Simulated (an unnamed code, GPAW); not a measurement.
# Geometry or basis: what sets the conductance of a Au chain with a Li atom on top of one atom

Wanted: T(E) of a Au chain with a Li atom on top of one atom at a relaxed geometry in two programs, beside the unrelaxed structure.

Main program and level: GPAW 26.7.0 and the unnamed code; unnamed-code plane waves; relaxation of the junction with the lead ends held, in the first sound run; inputs show where later runs differ.

This is a report of a sequence of runs, with most program output left out.

### 1. Starting point

The cell holds 14 atoms: 13 Au and 1 Li. Its edges and angles: a = 9.000 Å, b = 9.000 Å, c = 33.800 Å, α = 90.0°, β = 90.0°, γ = 90.0°. Regions: left lead, 6 atoms (6 Au); channel, 2 atoms (1 Au and 1 Li); right lead, 6 atoms (6 Au). Vacuum lies along a and b. The structure is stacked along c, and the current runs across the ab planes.

### 2. Relaxing the atoms

Transmission follows bond lengths closely, so the atoms between the held lead ends are relaxed first, from a slightly shaken start that lets symmetry break.

File input.yaml:

```yaml
crystal:
  lattice:
    - [9.0, 0.0, 0.0]
    - [0.0, 9.0, 0.0]
    - [0.0, 0.0, 33.8]
  atoms:
    - { symbol: Au, position: [0.5, 0.5, 0.0384615385] }
    - { symbol: Au, position: [0.5, 0.5, 0.1153846154] }
    - { symbol: Au, position: [0.5, 0.5, 0.1923076923] }
    - { symbol: Au, position: [0.5, 0.5, 0.2692307692] }
    - { symbol: Au, position: [0.5023183992, 0.4967350861, 0.3447572571] }
    - { symbol: Au, position: [0.4902500981, 0.4988225595, 0.424184266] }
    - { symbol: Au, position: [0.5001102421, 0.5017061468, 0.5009081996] }
    - { symbol: Li, position: [0.7786817358, 0.5088409557, 0.4992216791] }
    - { symbol: Au, position: [0.5012451769, 0.5091319361, 0.5768216695] }
    - { symbol: Au, position: [0.5003809817, 0.4982937349, 0.6541430708] }
    - { symbol: Au, position: [0.5, 0.5, 0.7307692308] }
    - { symbol: Au, position: [0.5, 0.5, 0.8076923077] }
    - { symbol: Au, position: [0.5, 0.5, 0.8846153846] }
    - { symbol: Au, position: [0.5, 0.5, 0.9615384615] }
kpoints:
  mp_grid: { grid: [1, 1, 3] }
hamiltonian:
  xc: pbe
scf:
  occupations: { method: fermi_dirac, width: 0.1 }
relax:
  f_tol: 0.03
  max_steps: 80
  constraints: [{ sites: [0, 1, 2, 3, 10, 11, 12, 13] }]
```

Launch:

```console
dft run input.yaml --threads 4 --pin off --max-ram 8192MiB --backend cpu --events-out ev --progress --plain --runs-dir out
```

Elapsed: 4.6 min, on 4 threads of Arm Neoverse V1, shared host; peak memory 3.4 GiB; 18 min of CPU time.

Relaxation path:

```tsv
step	energy less that of the first step (eV)	largest force component (eV/Å)
1	0.0000	0.7401
2	-0.1298	0.4251
3	-0.3162	0.4201
4	-0.4499	0.3333
5	-0.5017	0.1649
6	-0.5341	0.0581
7	-0.5536	0.0661
8	-0.5732	0.1073
9	-0.5965	0.1253
10	-0.6252	0.1129
11	-0.6490	0.0472
12	-0.6575	0.0311
13	-0.6604	0.0355
14	-0.6618	0.0257
15	-0.6626	0.0171
16	-0.6629	0.0144
```

The atoms that moved most (Å):

```tsv
atom	dx	dy	dz	length
Li8	-0.626	-0.322	-1.179	1.373
Au10	-0.286	-0.657	0.024	0.717
Au5	0.265	-0.571	0.038	0.631
Au7	-0.220	-0.497	0.052	0.546
Au6	-0.063	-0.161	-0.052	0.181
Au9	0.076	-0.111	0.094	0.164
```

Numbers from this step:

| Quantity | Value |
| --- | --- |
| free energy | -171129.2339 eV |
| smearing term TS | 0.3930 eV |
| symmetry operations | 1 |

The relaxation lowered the energy of the cell by 0.663 eV.

### 3. Plane waves, PBE

A plane-wave run comes first: its basis does not favour the atoms, so it serves as the reference for the orbital bases.

This step: unnamed-code plane waves; Landauer transmission by layers, zero bias (unnamed code).

File input.yaml:

```yaml
crystal:
  lattice:
    - [9.0, 0.0, 0.0]
    - [0.0, 9.0, 0.0]
    - [0.0, 0.0, 33.8]
  atoms:
    - { symbol: Au, position: [0.5, 0.5, 0.0384615385] }
    - { symbol: Au, position: [0.5, 0.5, 0.1153846154] }
    - { symbol: Au, position: [0.5, 0.5, 0.1923076923] }
    - { symbol: Au, position: [0.5, 0.5, 0.2692307692] }
    - { symbol: Au, position: [0.5317993446, 0.433288857, 0.3458853077] }
    - { symbol: Au, position: [0.4832074538, 0.4809571976, 0.4226420561] }
    - { symbol: Au, position: [0.4756734495, 0.4465334245, 0.5024549239] }
    - { symbol: Li, position: [0.7090745767, 0.4730457308, 0.4643512604] }
    - { symbol: Au, position: [0.509685855, 0.496790767, 0.5796116805] }
    - { symbol: Au, position: [0.468564499, 0.4253035124, 0.6548650301] }
    - { symbol: Au, position: [0.5, 0.5, 0.7307692308] }
    - { symbol: Au, position: [0.5, 0.5, 0.8076923077] }
    - { symbol: Au, position: [0.5, 0.5, 0.8846153846] }
    - { symbol: Au, position: [0.5, 0.5, 0.9615384615] }
kpoints:
  mp_grid: { grid: [1, 1, 3] }
hamiltonian:
  xc: pbe
scf:
  occupations: { method: fermi_dirac, width: 0.1 }
output:
  transmission:
    leads: [[0, 1]]
    e_range: [-2, 2]
    de: 0.025
    kmesh: [1, 1]
    reduced_basis: true
  write_potential: true
  write_density: true
  volumetric_format: npy
  elf: true
```

Elapsed: 2.1 min, on 4 threads; peak memory 3.5 GiB.

This step gave:

```yaml
lead_level: 0 eV from the Fermi level
transmission_at_the_fermi_level_one_spin: 0.9736
open_channels_of_the_lead_at_the_fermi_level_one_spin: 1
step_of_the_potential_along_the_lead: 10 meV
offset_of_the_lead: 0 Å
filling_of_the_lead_less_its_bulk_value_in_size: 102.7 meV
conductance: 0.9728 G₀
```

One spin. Table of transmission, zone mean by energy, zero at the Fermi level:

```tsv
energy (eV)	transmission, zone mean
-2.000	2.67
-1.900	2.03
-1.800	1.90
-1.700	2.25
-1.600	1.72
-1.500	1.69
-1.400	1.97
-1.375	2.06
-1.300	1.87
-1.200	2.16
-1.175	2.28
-1.100	1.97
-1.000	1.95
-0.900	1.73
-0.850	1.82
-0.800	1.69
-0.700	1.32
-0.600	1.10
-0.500	1.03
-0.400	1.01
-0.300	1.00
-0.200	0.989
-0.100	0.954
0.000	0.974
0.100	0.983
0.200	0.990
0.300	0.996
0.400	0.999
0.500	1.000
0.600	0.997
0.700	0.991
0.800	0.983
0.900	0.973
1.000	0.962
1.100	0.952
1.200	0.942
1.300	0.935
1.400	0.929
1.500	0.926
1.600	0.926
1.700	0.928
1.800	0.934
1.900	0.942
2.000	0.951
```

One spin. Table of open channels, zone mean by energy, zero at the Fermi level:

```tsv
energy (eV)	open channels, zone mean
-2.000	3
-1.900	3
-1.800	3
-1.700	3
-1.600	3
-1.500	3
-1.400	5
-1.300	5
-1.200	5
-1.100	6
-1.000	6
-0.900	4
-0.800	4
-0.700	4
-0.600	4
-0.500	4
-0.400	4
-0.300	4
-0.200	3
-0.100	1
0.000	1
0.100	1
0.200	1
0.300	1
0.400	1
0.500	1
0.600	1
0.700	1
0.800	1
0.900	1
1.000	1
1.100	1
1.200	1
1.300	1
1.400	1
1.500	1
1.600	1
1.700	1
1.800	1
1.900	1
2.000	1
```

Crystal 0, spin -, k parallel (0, 0); distinct values, listed up to 1.5 1/Å. The Im kz of the slowest decaying states by energy, zero at the Fermi level:

```tsv
energy (eV)	decay 1 (Å⁻¹)	decay 2 (Å⁻¹)	decay 3 (Å⁻¹)	decay 4 (Å⁻¹)
-2.000	0.625	0.708	0.708	1.45
-1.800	0.555	0.580	0.581	1.44
-1.600	0.385	0.386	0.472	1.42
-1.400	0.368	1.40	1.40	1.40
-1.200	0.213	1.38	1.38	1.49
-1.000	1.36	1.36	1.36	1.47
-0.800	0.350	0.350	1.34	1.34
-0.600	0.532	0.532	1.32	1.33
-0.400	0.644	0.644	1.30	1.31
-0.200	0.104	0.727	0.727	1.28
0.000	0.125	0.125	0.252	0.791
0.200	0.198	0.199	0.341	0.844
0.400	0.245	0.246	0.409	0.888
0.600	0.280	0.280	0.464	0.926
0.800	0.307	0.307	0.510	0.959
1.000	0.327	0.328	0.549	0.988
1.200	0.343	0.343	0.583	1.01
1.400	0.355	0.355	0.613	1.04
1.600	0.364	0.364	0.639	1.06
1.800	0.369	0.369	0.662	1.05
2.000	0.370	0.370	0.683	1.03
```

Crystal 0, spin -, k parallel (0, 0). Re kz of states that move upwards against energy, zero at the Fermi level:

```tsv
energy (eV)	channel 1 (Å⁻¹)	channel 2 (Å⁻¹)	channel 3 (Å⁻¹)	channel 4 (Å⁻¹)	channel 5 (Å⁻¹)	channel 6 (Å⁻¹)
-2.0000	-0.692	-0.692	0.643	-	-	-
-1.7500	-0.613	-0.613	0.679	-	-	-
-1.5000	-0.539	-0.538	0.716	-	-	-
-1.2500	-0.467	-0.467	0.535	0.535	0.757	-
-1.0000	-0.396	-0.396	0.214	0.806	0.926	0.926
-0.7500	-0.323	-0.322	0.400	0.868	-	-
-0.5000	-0.241	-0.241	0.519	0.958	-	-
-0.2500	-0.137	-0.136	0.606	1.16	-	-
0.0000	0.671	-	-	-	-	-
0.2500	0.721	-	-	-	-	-
0.5000	0.762	-	-	-	-	-
0.7500	0.797	-	-	-	-	-
1.0000	0.827	-	-	-	-	-
1.2500	0.856	-	-	-	-	-
1.5000	0.882	-	-	-	-	-
1.7500	0.907	-	-	-	-	-
2.0000	0.931	-	-	-	-	-
```

The electrostatic potential energy of an electron (with the applied field's), less the Fermi level, planar mean oscillates, so the rows of the table below give means over windows of 2.54 Å about each position, cut where the curve ends. Its maxima inside the range that stand out by 2 % of the span (Å: eV): 2.5: 6.06, 5.2: 6.03, 7.7: 5.95, 10.3: 5.70, 12.8: 5.21, 15.4: 3.84, 18.4: 5.16, 20.8: 5.62, 23.4: 5.85, 26.1: 6.02, 28.6: 6.06, 31.3: 6.07. Its minima: 1.3: 4.45, 3.9: 4.43, 6.5: 4.39, 9.2: 4.24, 11.7: 3.91, 14.4: 3.07, 16.9: 2.99, 19.6: 3.86, 22.1: 4.18, 24.6: 4.35, 27.3: 4.43, 29.9: 4.44, 32.5: 4.46.

The electrostatic potential energy of an electron (with the applied field's), less the Fermi level, planar mean by z; means over each step:

z (Å), electrostatic potential energy of an electron (with the applied field's), less the Fermi level, planar mean (eV) and a bar from the least value:
```
     1.27       5.25 ##############################
     3.81       5.23 #############################
     6.35       5.19 ############################
     8.89       5.05 ##########################
    11.43       4.73 #####################
    13.97       3.99 ########
    16.51       3.53 
    19.05       4.53 #################
    21.59       4.91 ########################
    24.13       5.11 ###########################
    26.67       5.24 #############################
    29.21       5.26 ##############################
    31.75       5.28 ##############################
```

The valence density, planar mean oscillates, so the rows of the table below give means over windows of 2.54 Å about each position, cut where the curve ends. Its maxima inside the range that stand out by 2 % of the span (Å: e/Å³): 1.3: 0.211, 3.9: 0.211, 6.5: 0.211, 9.2: 0.210, 11.7: 0.212, 14.2: 0.211, 15.8: 0.0566, 17.0: 0.211, 19.6: 0.212, 22.1: 0.212, 24.6: 0.210, 27.3: 0.211, 29.9: 0.211, 32.5: 0.211. Its minima: 2.5: 0.0154, 5.2: 0.0151, 7.7: 0.0154, 10.4: 0.0151, 13.0: 0.0156, 15.2: 0.0322, 16.1: 0.0402, 18.3: 0.0154, 20.8: 0.0162, 23.4: 0.0156, 26.1: 0.0154, 28.6: 0.0151, 31.3: 0.0154.

Table of valence density, planar mean by z; means over each step:

z (Å), valence density, planar mean (e/Å³) and a bar from the least value:
```
     1.27      0.092 #####
     3.81      0.092 #####
     6.35      0.092 #####
     8.89      0.092 #####
    11.43      0.092 #####
    13.97      0.093 ########
    16.51      0.102 ##############################
    19.05      0.092 ####
    21.59      0.092 ######
    24.13      0.092 ####
    26.67      0.091 ##
    29.21      0.090 #
    31.75      0.090
```

Electrostatic potential energy in the ca plane at fractional y = 0.481, with atoms of Au and Li within 0.2 Å of it. With pseudopotentials it is smooth inside the atoms' cores, unlike the true potential.

Ten even steps from '0' (-50 eV) to '9' (2 eV), each cell a mean:
```
99999999999999999999999999999999999999999999
99999999999999999999999999999999999999999999
99999999999999999999999999999999999999999999
99999999999999999999998888899999999999999999
99999999999999999999998877889999999999999999
99999999999999999999988645789999999999999999
99999999999999999999987412689999999999999999
99999999999999999999998533689999999999999999
99999989999987789999988777889999998889999999
58998545799742268987668888877899974347999989
15885100488510037873114788632478830004898656
03773000278510037840001687300158720002785212
03784000378742368840000687200048830004884000
36887312689987789862003788400168874347885212
89999877899999999986557899754689998889998656
99999999999999999999889999988899999999999989
99999999999999999999999999999999999999999999
99999999999999999999999999999999999999999999
99999999999999999999999999999999999999999999
99999999999999999999999999999999999999999999
99999999999999999999999999999999999999999999
99999999999999999999999999999999999999999999
99999999999999999999999999999999999999999999
99999999999999999999999999999999999999999999
```
Columns run along c (16.0 Å, from fractional 0.21 to 0.68 of the cell; values clipped at the 3rd and 97th percentile), rows up along a (9.0 Å). Atoms in or near the plane, at fractional coordinates: Au at (0.27, 0.50), Au at (0.42, 0.48), Li at (0.46, 0.71), Au at (0.58, 0.51).

ELF in the ca plane at fractional y = 0.481, with atoms of Au and Li within 0.2 Å of it. It is the smooth field of the valence electrons, not physical close to the nuclei.

Ten even steps from '0' (0.00 × 1e-1) to '9' (9.80 × 1e-1), each cell a mean:
```
00000000000000000000000000000000000000000000
00000000000000000000000000000000000000000000
00000000000000000000000000000000000000000000
00000000000000000000000000000000000000000000
00000000000000000000100032000000000000000000
00000000000011110001200598101100001110000000
11001111100122221012310799202210012211000000
21111222111223321112440376024311122322101111
32112333211234432123443100244321123332111222
43223444322345542223444323444322234543222333
53223555422355542234554333445432245654223444
64224676422355543235665323456532246764223555
54224566422345532235765323466542245654224555
43223455322234332235554222455532234543223555
32212343221223321123443222344322233332223444
22112232211112211112232212233221122222112333
11001122100011100011221111222110011111012222
10000111000000000000111000111100000100001111
00000000000000000000000000000000000000000010
00000000000000000000000000000000000000000000
00000000000000000000000000000000000000000000
00000000000000000000000000000000000000000000
00000000000000000000000000000000000000000000
00000000000000000000000000000000000000000000
```
Columns run along c (16.0 Å, from fractional 0.21 to 0.68 of the cell), rows up along a (9.0 Å). Atoms in or near the plane, at fractional coordinates: Au at (0.27, 0.50), Au at (0.42, 0.48), Li at (0.46, 0.71), Au at (0.58, 0.51).

Valence density in the ca plane at fractional y = 0.481, with atoms of Au and Li within 0.2 Å of it. It is the smooth field of the valence electrons, not physical close to the nuclei.

Values in e/Å³, 13 rows by 16 columns, each cell a mean:
```
 0  0  0  0  0  0  0  0  0  0  0  0  0  0  0  0
 0  0  0  0  0  0  0  0  0  0  0  0  0  0  0  0
 0  0  0  0  0  0  0  0  0  0  0  0  0  0  0  0
 0  0  0  0  0  0  0  0  2  2  0  0  0  0  0  0
 0  0  0  0  0  0  0  0  0  0  0  0  0  0  0  0
 2  1  4  1  3  3  0  3  1  1  2  0  4  3  0  1
 4  2  9  1  3  3  1 10  2  3  7  1  7  5  1  5
 1  1  2  0  0  0  0  4  1  1  4  0  1  1  1  3
 0  0  0  0  0  0  0  0  0  0  0  0  0  0  0  0
 0  0  0  0  0  0  0  0  0  0  0  0  0  0  0  0
 0  0  0  0  0  0  0  0  0  0  0  0  0  0  0  0
 0  0  0  0  0  0  0  0  0  0  0  0  0  0  0  0
 0  0  0  0  0  0  0  0  0  0  0  0  0  0  0  0
```
Columns run along c (16.0 Å, from fractional 0.21 to 0.68 of the cell), rows up along a (9.0 Å). Atoms in or near the plane, at fractional coordinates: Au at (0.27, 0.50), Au at (0.42, 0.48), Li at (0.46, 0.71), Au at (0.58, 0.51).

T at the Fermi level is 0.974 of 1 open channels a spin, without spin-orbit coupling, which is large for these atoms.

(Continued in part 2 of 3.)

[Logs are printed without paths, hosts, clocks, repeated set-up lines and the standing remarks that a program may print on its own settings, such as how far it seeks lower states.]

[Hosts, paths, dates, database ids (printed as entryN), source tags and the programs' standing remarks are cut or masked in the printed files.]
